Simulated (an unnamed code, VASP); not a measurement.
**Sb in VASP and in the unnamed code**

```
Sb
1.0
     3.26277    0.00000    0.00000
     0.00000    3.03295    0.00000
     0.00000    0.00000   31.36000
Sb
2
Direct
  0.00000 0.00000 0.24486
  0.50000 0.00000 0.32912
```

Alike in both runs: functional PBE; dispersion D3(BJ); k mesh 6 × 6 × 1; occupations gaussian, width 0.1 eV; no spin polarisation.

The unnamed code relaxed the structure, and its values are those at the end. VASP's run is a single point on that final structure, the one shown.

|  | VASP | unnamed code |
| --- | --- | --- |
| version | VASP 6.6.1 | unnamed code |
| potentials or method | VASP PAW PBE potentials, release 64 (Sb) | scalar-relativistic, plane waves, PAW |
| plane-wave cutoff (eV) | 520 | 420 |
| valence electrons in the cell | 10 | 30 |

```csv
,VASP,unnamed code,unnamed code less VASP
gap on the k mesh at the Fermi level (eV),none,none,-
rms of the force components (eV/Å),0.018,0.008,-0.0102
```

A gap of «none» marks a metal or a gap that the smearing closes. The two sets of potentials don't hold the same shells in valence. The unnamed code warned: «slab_cell_height_set».

Spin-orbit coupling is left out, which matters for the levels of Sb.

Cost of the runs:

- unnamed code: 84 s of wall time on 1 thread of an Arm Neoverse V2, started by `dft run input.yaml --threads 1 --pin off --max-ram 2048MiB --backend cpu --events-out ev --progress --plain --runs-dir out`.

Each time is that of a single run on a host shared with other jobs, which can slow it. The unnamed code's time covers its whole relaxation, of 10 steps. The unnamed code was a development build. These times show the scale of the cost.
